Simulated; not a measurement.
# SiRu: LAPW beside PAW

Does the method matter for SiRu? The same cell, functional and mesh are run with all-electron LAPW, frozen-core PAW and all-electron PAW on datasets made for the crystal.

Method: DFT PBE, scalar-relativistic.

1 further run of the same task is left out (set aside as unsound or not needed).

## (1) The structure to begin with

Symmetry: Fm-3m, No. 225, cubic system. Conventional cell: a = 4.886 Å, b = 4.886 Å, c = 4.886 Å, α = 90.00°, β = 90.00°, γ = 90.00°. Around Ru (site symmetry m-3m) lie 6 Si at 2.44 Å. Si (site symmetry m-3m) is surrounded by 6 Ru at 2.44 Å.

As a file:

```xyz
2
Lattice="0.0000 2.4429 2.4429 2.4429 0.0000 2.4429 2.4429 2.4429 0.0000" Properties=species:S:1:pos:R:3 pbc="T T T"
Ru    0.0000    0.0000    0.0000
Si    2.4429    2.4429    2.4429
```

The structure (rocksalt type) was typed from a prototype and relaxed by PAW; whether it is the ground state wasn't tested.

Atoms are numbered in the order of the input: Ru1, Si2.

## (2) All-electron LAPW

Input file input.yaml:

```yaml
crystal:
  lattice:
    - [0.0, 2.4429284933, 2.4429284933]
    - [2.4429284933, 0.0, 2.4429284933]
    - [2.4429284933, 2.4429284933, 0.0]
  atoms:
    - { symbol: Ru, position: [0.0, 0.0, 0.0] }
    - { symbol: Si, position: [0.5, 0.5, 0.5] }
kpoints:
  mp_grid: { grid: [12, 12, 12] }
  band_path:
    path:
      - [0.0, 0.0, 0.0]
      - [0.5, 0.0, 0.5]
      - [0.625, 0.25, 0.625]
      - [0.375, 0.375, 0.75]
      - [0.0, 0.0, 0.0]
      - [0.5, 0.5, 0.5]
      - [0.5, 0.25, 0.75]
      - [0.5, 0.0, 0.5]
    npoints: 8
scf:
  occupations: { method: fermi_dirac, width: 0.08 }
hamiltonian:
  xc: pbe
  pseudopotentials: { kind: all_electron, lapw: { basis_error: 0.001 } }
output:
  forces: true
  stress: true
  eigenvalues: true
  populations: true
  dos: { projected: true, de: 0.2, e_range: [-14, 8] }
```

Log:

```text
Ru: projections on atomic orbitals take those of the free atom 1s2 2s2 2p6 3s2 3p6 3d10 4s2 4p6 4d7 5s1, of charge +0.00 (hamiltonian.pseudopotentials.projection_atoms)
Si: projections on atomic orbitals take those of the free atom 1s2 2s2 2p6 3s2 3p2, of charge +0.00 (hamiltonian.pseudopotentials.projection_atoms)
LAPW: plane waves up to 8.436 Å⁻¹, error target 1.0e-3 eV per atom; small_component_spin mean_spin; Si in spheres of 1.096 Å, 12 of its electrons in bands, Dirac shells []; Ru in spheres of 1.347 Å, 26 of its electrons in bands, Dirac shells []
Engine: dft
Pseudopotentials: kind: all_electron
Pseudopotential: Ru, LAPW, valence charge 26, Koelling and Harmon's equation, gaussian nucleus
Pseudopotential: Si, LAPW, valence charge 12, Koelling and Harmon's equation, gaussian nucleus
Functional definition: PBE
  parameter kappa = 0.804
  parameter beta = 0.06672455060314922
  exchange = pbe_x(kappa = kappa, mu = beta*pi^2/3)
  correlation = pbe_c(beta = beta)
Crystal: 2 atoms, lattice volume = 29.158 Å³
Basis set: ecut = 271.1708934535536 eV, 307 PW (Γ), exchange–correlation at level 2
Bands: 23, of which v1, the nominal top of the filled ones, is band 19 counted from 1 (18 counted from 0)
Symmetry: 48 space group operations
Space group: Fm-3m (ITA 225), of the structure as read, at distance tolerance 3.1e-5 Å
k-points: 72 of 1728
Non-local potential: Ru, projectors of the file, none
Non-local potential: Si, projectors of the file, none
Initial density: superposition of atomic densities (chi_scale 0.1, normalization cell, long waves kept (reshape's long-wave potential 0.00 eV rms))
Initial wavefunctions: plane waves of lowest kinetic energy (no species holds an atomic orbital)
Functional: x = pbe(κ = 0.804, μ = 0.2195149727645171), c = pbe(β = 0.06672455060314922)
iter 1 solved again at ethr=1.04e-3 eV; its pass at ethr=1.00e-1 eV (dr2=3.94e-1 eV) is discarded
SCF iter   1: F=—  HF=-131187.767929 eV  |F-HF|=—  |Δ(HF+E_count)|=         —  Δρ=3.48e-2  dr2=3.97e-1  ethr=1.04e-3  ⟨swp⟩=2.1  Hψ=10847  notcnv=0
preconditioner: auto → Kerker (q_TF=auto, 2.851 Å⁻¹)  [metal: Δε(μ)=0.147 eV  Ē_g=7.900 eV  σ=0.080 eV  W_gap=0.38  n_scr=14 (ndim 8)  ℏωp=23.8 eV  f_vac=0.000  D(μ)=0.94/eV (n_scr^D=8)]
SCF iter   2: F=—  HF=-131187.674920 eV  |F-HF|=—  |Δ(HF+E_count)|=   9.30e-2  Δρ=2.84e-2  dr2=3.26e-1  ethr=1.04e-3  ⟨swp⟩=2.4  Hψ=5016  notcnv=0
iter 3 solved again at ethr=2.27e-5 eV; its pass at ethr=8.58e-4 eV (dr2=8.61e-3 eV) is discarded
SCF iter   3: F=—  HF=-131187.411234 eV  |F-HF|=—  |Δ(HF+E_count)|=   2.64e-1  Δρ=7.36e-3  dr2=8.60e-3  ethr=2.27e-5  ⟨swp⟩=2.0  Hψ=8029  notcnv=0
SCF iter   4: F=—  HF=-131187.409742 eV  |F-HF|=—  |Δ(HF+E_count)|=         —  Δρ=1.72e-3  dr2=5.89e-4  ethr=2.26e-5  ⟨swp⟩=2.9  Hψ=4833  notcnv=0
the basis was enlarged: its passes take 64.5 KiB over the memory plan, 1 of 1 planned eigensolver slots
SCF iter   5: F=—  HF=-131187.409915 eV  |F-HF|=—  |Δ(HF+E_count)|=   1.74e-4  Δρ=1.09e-3  dr2=3.35e-4  ethr=1.55e-6  ⟨swp⟩=2.0  Hψ=4717  notcnv=0
SCF iter   6: F=—  HF=-131187.409859 eV  |F-HF|=—  |Δ(HF+E_count)|=   5.59e-5  Δρ=4.42e-4  dr2=5.21e-5  ethr=8.82e-7  ⟨swp⟩=2.0  Hψ=4717  notcnv=0
SCF iter   7: F=—  HF=-131187.409856 eV  |F-HF|=—  |Δ(HF+E_count)|=   3.45e-6  Δρ=1.12e-4  dr2=3.44e-6  ethr=1.37e-7  ⟨swp⟩=2.0  Hψ=4717  notcnv=0
SCF iter   8: F=—  HF=-131187.409855 eV  |F-HF|=—  |Δ(HF+E_count)|=   3.12e-7  Δρ=2.69e-5  dr2=2.70e-7  ethr=9.05e-9  ⟨swp⟩=2.0  Hψ=4718  notcnv=0
SCF iter   9: F=-131187.409855 eV  HF=-131187.409855 eV  |F-HF|=4.45e-9  |Δ(HF+E_count)|=   7.33e-8  Δρ=4.85e-6  dr2=8.90e-9  ethr=7.12e-10  ⟨swp⟩=2.0  Hψ=4717  notcnv=0
SCF 1 converged in 9 iterations: F = -131187.409855 eV  dr2 = 8.90e-9
NSCF: frozen V_eff on 57 k-points
SCF converged after 9 iterations
Free energy (F): -131187.409855 eV
Harris-Foulkes:  -131187.409855 eV  (|F-HF|=4.45e-9)
Internal energy: -131187.391556 eV  (E = F + TS)
E sigma→0 (E₀):  -131187.400706 eV
Entropy (-TS):   -0.018299 eV (-9.150 meV/atom)
Fermi energy:    17.777208 eV
--- Per-component energies (eV) ---
  E_band       = -3272.467049
  E_kinetic    = 136124.996293
  E_xc         = -4211.709926
  E_electrostatic = -263100.677923  (all electrons and nuclei)
  E_smearing   = -0.018299  (= −TS)
  E_closure    = 0.000000  (closes the sum)
  E_atoms      = -131172.800773  (free atoms, spherical and without spin; not in F)
  Σ components = -131187.409855   (vs F -131187.409855, Δ=0.00e0)
  Basis errors (estimates in eV, not in F): energy 3.7e-4 per atom: plane waves 3.3e-4 (1.8e-4 summed), levels above the bands 1.2e-45, relativity 3.4e-8, radial functions 4.1e-5, core shells 8.3e-7; eigenvalues (radial functions only) 1.9e-6; not estimated: angular momenta, meshes, grids; target (lapw.basis_error) 1.0e-3; muffin-tin radii Si 1.096 Å, Ru 1.347 Å
--- Forces (eV/Å), atoms counted from 1 ---
  atom   1  Ru    -0.00000000     0.00000000    -0.00000000
  atom   2  Si     0.00000000    -0.00000000     0.00000000
  max |Σ_I F_I| component: 6.90e-31 eV/Å
--- Stress (GPa, compression-positive) ---
        0.016809      -0.000000      -0.000000
       -0.000000       0.016809       0.000000
       -0.000000       0.000000       0.016809
  P = ⅓ Tr σ = 0.0168 GPa (0.168 kbar)
--- Band table (eV; the first three rows and the last of 72) ---
  k-point 0: bands = ["-251.2159", "-251.2159", "-251.1927", "-251.1927", "-251.1927", "-116.7155", "-72.7585", "-72.7585", "-72.7585", "-54.5382", "-24.5901", "-24.5901", "-24.5901", "6.1842", "15.1047", "15.1047", "15.1047", "15.3406", "15.3406", "20.9334", "20.9334", "20.9334", "27.5625"]
  k-point 1: bands = ["-251.2159", "-251.2159", "-251.1927", "-251.1927", "-251.1927", "-116.7155", "-72.7585", "-72.7584", "-72.7584", "-54.5377", "-24.5962", "-24.5910", "-24.5910", "6.3242", "14.9602", "15.0835", "15.0835", "15.2889", "15.2889", "20.6189", "21.2317", "21.2317", "27.4829"]
  k-point 2: bands = ["-251.2159", "-251.2159", "-251.1927", "-251.1927", "-251.1927", "-116.7155", "-72.7585", "-72.7584", "-72.7584", "-54.5365", "-24.6128", "-24.5934", "-24.5934", "6.7368", "14.5320", "14.7248", "14.7248", "15.5236", "15.5236", "19.9175", "22.0021", "22.0021", "26.8004"]
  k-point 71: bands = ["-251.2159", "-251.2159", "-251.1927", "-251.1927", "-251.1927", "-116.7154", "-72.7586", "-72.7586", "-72.7585", "-54.5297", "-24.6477", "-24.6477", "-24.6254", "9.5859", "13.3824", "13.3824", "13.8440", "17.4634", "18.0992", "18.0992", "18.2733", "19.6574", "28.1307"]
--- Löwdin populations: 2 sites ---
  site symbol       q [e]
     0     Ru     44.0119
     1     Si     13.8816
  spilling = 0.001837 (of n_electrons = 58.000000)
```

Run time: 15 s. Hardware: 1 thread, shared host.

This run gives: pressure 0.02 GPa; no gap.

At the corners of the path (eV, zero at the Fermi level):

```tsv
point	band 16	band 17	band 18	band 19	band 20	band 21	band 22
Γ	-2.67	-2.67	-2.44	-2.44	3.16	3.16	3.16
X	-4.22	-1.62	-0.32	-0.32	0.01	0.01	1.52
U	-4.35	-3.15	-0.96	-0.63	0.53	1.48	2.75
K	-4.35	-3.15	-0.96	-0.63	0.53	1.48	2.75
Γ	-2.67	-2.67	-2.44	-2.44	3.16	3.16	3.16
L	-4.20	-4.20	-0.81	-0.81	0.62	5.31	7.14
W	-4.39	-3.93	-0.31	0.32	0.32	0.50	1.88
X	-4.22	-1.62	-0.32	-0.32	0.01	0.01	1.52
```

States per cell in windows of 1 eV (zero at the Fermi level; grid of 0.20 eV, so sharp peaks spill over the borders):

```tsv
from	to	total	Ru 4d	Si 3p	Si 3s
-10	-9	0.38	0.03	0.06	0.19
-9	-8	1.19	0.31	0.08	0.70
-8	-7	0.19	0.04	0.01	0.14
-7	-6	0.09	0.03	0.04	0.01
-6	-5	0.78	0.32	0.36	0.04
-5	-4	2.21	1.18	0.91	0.04
-4	-3	2.35	1.74	0.56	0.01
-3	-2	0.81	0.69	0.11	0.00
-2	-1	1.36	1.24	0.08	0.01
-1	0	2.36	2.04	0.22	0.05
0	1	1.27	0.73	0.35	0.04
1	2	1.06	0.40	0.41	0.11
2	3	1.05	0.33	0.49	0.11
3	4	0.93	0.23	0.53	0.06
4	5	0.68	0.16	0.34	0.05
```

## (3) Frozen-core PAW

Edit input.yaml of step 2 so:

```diff
@@ -25,3 +25,3 @@
   xc: pbe
-  pseudopotentials: { kind: all_electron, lapw: { basis_error: 0.001 } }
+  pseudopotentials: { kind: paw }
 output:
@@ -30,3 +30,5 @@
   eigenvalues: true
+  efg: { contact_densities: true }
   populations: true
+  bader: true
   dos: { projected: true, de: 0.2, e_range: [-14, 8] }
```

Log (excerpt; [...] marks lines left out):

```text
Ru: output.efg is read without spin–orbit coupling, which moves field gradients at and beside such atoms by some per cent and up to a factor of two; PAW files take it under magnetization.noncollinear and magnetization.spin_orbit
[...]
Pseudopotentials: kind: paw
Pseudopotential: Ru, paw, valence charge 16, recommended cutoff 420 eV (normal)
Pseudopotential: Si, paw, valence charge 4, recommended cutoff 420 eV (normal)
[... 1 set-up line as earlier in the session ...]
[...]
Crystal: 2 atoms, lattice volume = 29.158 Å³
Basis set: ecut = 420 eV, 537 PW (Γ), exchange–correlation on 48×48×48 points (8 copies of the dense FFT grid, shifted against one another)
Bands: 14, of which v1, the nominal top of the filled ones, is band 10 counted from 1 (9 counted from 0)
[... 2 set-up lines as earlier in the session ...]
k-points: 72 of 1728
[...]
  P = ⅓ Tr σ = 0.0146 GPa (0.146 kbar)
--- PAW observables at the nuclei: V_zz in 10²¹ V/m², potentials from the cell's mean, atoms counted from 1 ---
  atom   1  Ru V_zz =    +0.000000   η = 0.0000   by run symmetry: forbidden
            electrostatic potential = -6798.174608 V   contact ρ = 719451.591208 e/Å³
  atom   2  Si V_zz =    -0.000000   η = 0.0000   by run symmetry: forbidden
            electrostatic potential = -1367.916131 V   contact ρ = 12813.226122 e/Å³
--- Band table (eV; the first three rows and the last of 72) ---
  k-point 0: bands = ["-56.4285", "-26.4821", "-26.4821", "-26.4821", "4.2930", "13.2120", "13.2120", "13.2120", "13.4480", "13.4480", "19.0448", "19.0448", "19.0448", "25.6684"]
[...]
--- Löwdin populations: 2 sites ---
  site symbol       q [e]
     0     Ru     16.0250
     1     Si      3.8654
  spilling = 0.005483 (of n_electrons = 20.000000)
--- Bader charges: 2 sites ---
  site symbol  charge [e]  shift [e]
     0     Ru     -0.5197     0.0029
     1     Si      0.5197     0.0029
  estimated error of the sums over rays = 4.7e-4 e
```

It took 12 s on 1 thread, shared host.

Result: pressure 0.01 GPa; no gap.

```tsv
atom	Bader charge (e)	basin volume (Å³)
Ru1	-0.52	17.13
Si2	+0.52	12.02
```

## (4) All-electron PAW on datasets made for the crystal

Edit input.yaml of step 3 so:

```diff
@@ -25,3 +25,3 @@
   xc: pbe
-  pseudopotentials: { kind: paw }
+  pseudopotentials: { kind: all_electron, datasets: crystal }
 output:
@@ -31,4 +31 @@
   efg: { contact_densities: true }
-  populations: true
-  bader: true
-  dos: { projected: true, de: 0.2, e_range: [-14, 8] }
```

Log (excerpt; [...] marks lines left out):

```text
[...]
band count auto-derived: 11 (N_el = 12.0; filled up to band 6; 10 by the electrons, moments and atoms)
Ru: output.efg is read without spin–orbit coupling, which moves field gradients at and beside such atoms by some per cent and up to a factor of two; PAW files take it under magnetization.noncollinear and magnetization.spin_orbit
[...]
[... 1 set-up line as earlier in the session ...]
Pseudopotential: Ru, paw, valence charge 16, recommended cutoff 280 eV (normal), Koelling and Harmon's equation, gaussian nucleus
Pseudopotential: Si, paw, valence charge 12, recommended cutoff 280 eV (normal), Koelling and Harmon's equation, gaussian nucleus
[... 1 set-up line as earlier in the session ...]
[...]
Crystal: 2 atoms, lattice volume = 29.158 Å³
Basis set: ecut = 280 eV, 331 PW (Γ), exchange–correlation on 40×40×40 points (8 copies of the dense FFT grid, shifted against one another)
[...]
--- Forces (eV/Å), atoms counted from 1 ---
  atom   1  Ru    -0.00000000     0.00000000     0.00000000
  atom   2  Si     0.00000000    -0.00000000    -0.00000000
[...]
--- Stress (GPa, compression-positive) ---
        0.017707      -0.000000      -0.000000
        0.000000       0.017707      -0.000000
       -0.000000       0.000000       0.017707
  P = ⅓ Tr σ = 0.0177 GPa (0.177 kbar)
  It holds what live shells' own plane waves past their cutoff add
--- PAW observables at the nuclei: V_zz in 10²¹ V/m², potentials from the cell's mean, atoms counted from 1 ---
  atom   1  Ru V_zz =    -0.000000   η = 0.0000   by run symmetry: forbidden
            electrostatic potential = -6798.249282 V   contact ρ = 719486.951528 e/Å³
  atom   2  Si V_zz =    -0.000000   η = 0.0000   by run symmetry: forbidden
            electrostatic potential = -1367.744156 V   contact ρ = 12822.213068 e/Å³
--- Band table (eV; the first three rows and the last of 72) ---
  k-point 0: bands = ["6.1841", "15.1047", "15.1047", "15.1047", "15.3408", "15.3408", "20.9336", "20.9336", "20.9336"]
[...]
```

Wall time 11 s (1 thread, shared host).

Result: pressure 0.02 GPa; no gap.

```tsv
atom	contact density (e/Å³)
Ru1	719487
Si2	12822.21
```

## (5) The methods compared

```
          method  pressure (GPa)  SCF cycles, all passes
            LAPW            0.02                       9
             PAW            0.01                       6
crystal datasets            0.02                       8
```

## (6) What came out

| quantity | value |
| --- | --- |
| pressure | LAPW 0.02, PAW 0.01, crystal datasets 0.02 GPa |
| gap (LAPW) | none |
| Bader charges (PAW) | Ru1 -0.52, Si2 +0.52 e |

In words: The pressure is within half a GPa of zero, so the volume is close to equilibrium at this level. There is no gap at this level: the crystal is a metal or semimetal here, or the functional closes a real gap. Ru 4d carries the largest share, 64 %, of the projected states within 0.3 eV of the Fermi level. The projection holds only the free atom's occupied shells (Ru 5s, Ru 4d, Si 3s, Si 3p in this range). In pressure, PAW differs from LAPW by less than 0.01 GPa.
